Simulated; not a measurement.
# Structures of ZnH$_{3}$: which is lowest?

Plane-wave DFT with scalar-relativistic PAW potentials, cutoff 420 eV, Γ-centred meshes chosen by cell and gap, Gaussian smearing with energies taken to zero width. Every cell was relaxed (cell and atoms) in a run of its own, within the symmetry of its start. Functional: PBE.

Relaxed structures (starts from databases or built by putting these elements on another compound's sites):
A. Pm-3m, 4 atoms in the computed cell, a = 2.937 Å; sites (symmetry × multiplicity) Zn m-3m × 1, H 4/mm.m × 3; start: built
B. I4/mmm, 4 atoms in the computed cell, a = 2.668 Å, c = 7.220 Å; sites (symmetry × multiplicity) Zn 4/mmm × 2, H -4m2 × 4 + 4/mmm × 2; start: built
C. P6_3/mmc, 8 atoms in the computed cell, a = 3.112 Å, c = 7.753 Å; sites (symmetry × multiplicity) Zn -6m2 × 2, H -6m2 × 2 + 3m. × 4; start: built

Question: Rank them by energy. Could pressure change the order?

Answer:
| structure | group | E − E(lowest) (meV/atom) | V (Å³/atom) | gap on mesh (eV) |
| --- | --- | --- | --- | --- |
| C | P6_3/mmc | 0.0 | 8.13 | 0.00 |
| B | I4/mmm | 200 | 6.42 | 0.00 |
| A | Pm-3m | 262 | 6.33 | 0.00 |

C is lowest, 200 meV/atom under B. B is denser by 1.71 Å³/atom, so pressure favours it: ΔE/ΔV, with ΔE in eV and 1 eV/Å³ = 160.2 GPa, gives about 19 GPa for equal enthalpy if both cells were rigid; at such pressures compression changes ΔV much, so this is a scale only. Other structures may lie lower than all of these, and vibrations aren't counted.

Cost: 3 timed runs behind this (PBE cell relaxation; inputs of 4 to 8 atoms) took 6.3 s to 2.3 min of wall time each, on one thread of Intel Xeon 6975P-C (Granite Rapids) or Intel Xeon Platinum 8259CL (Skylake/Cascade Lake). Launch command: `dft run input.yaml --threads 1 --pin off --max-ram 2560MiB --backend cpu --events-out ev --progress --plain --runs-dir out`. The hosts were shared, so the times are rough. The program was a development build.
